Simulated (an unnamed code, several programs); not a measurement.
ZnCd2O3, ordered on the rocksalt lattice (I4/mmm) with 6 atoms a cell, relaxed with PBE in the unnamed code (plane waves, PAW): space group I4/mmm (No. 139), tetragonal; conventional cell a = 3.307 Å, c = 13.749 Å, 12.53 Å³ an atom. Cd is surrounded by 6 O at 2.26–2.47 Å; O is surrounded by 1 Zn at 2.15 Å and 5 Cd at 2.34–2.47 Å; O is surrounded by 2 Cd at 2.26 Å and 4 Zn at 2.34 Å; Zn is surrounded by 6 O at 2.15–2.34 Å. The cell was then scaled with its shape and fractional coordinates held, which makes it stiffer than a relaxed compression. Spin-unpolarised throughout. Whether this structure exists isn't addressed.

```
V (Å³/atom)  E (meV/atom)
     11.782         21.43
     12.158          5.08
     12.534          0.00
     13.286         16.89
```

Task: Pass a cubic E = c₀ + c₁u + c₂u² + c₃u³, with u = V − 12.440 Å³, through these points.

Result: c₀ = 0.31, c₁ = -6.532, c₂ = 35.376, c₃ = -5.2987 (meV and Å³).

Task: Where is the minimum, and what bulk modulus follows?

Result: dE/du = 0 at u = +0.094, so V₀ = 12.53 Å³. B = V₀ d²E/dV² = 12.53 × (2c₂ + 6c₃u) = 12.53 × 67.752 = 849 meV/Å³, and 1 meV/Å³ is 0.16022 GPa: 136 GPa. A third-order Birch-Murnaghan fit to all five points gives 12.54 Å³ and 135 GPa.

Task: Predict the energy and the pressure at the withheld volume, 12.910 Å³.

Result: With u = +0.470: E ≈ 4.50 meV and P = −dE/dV ≈ -3.72 GPa. The run gives 4.44 meV and, from its stress, -3.69 GPa.

Run times: 5 of the runs behind this (PBE single point; inputs of 6 atoms) took 3.7 to 4.2 s of wall time each (median 3.9 s), on 2 threads of Arm Neoverse V2. Launch command: `dft run input.yaml --threads 2 --pin off --max-ram 3686MiB --backend cpu --events-out ev --progress --plain --runs-dir out`. The hosts were shared with other jobs. The unnamed code was a development build.
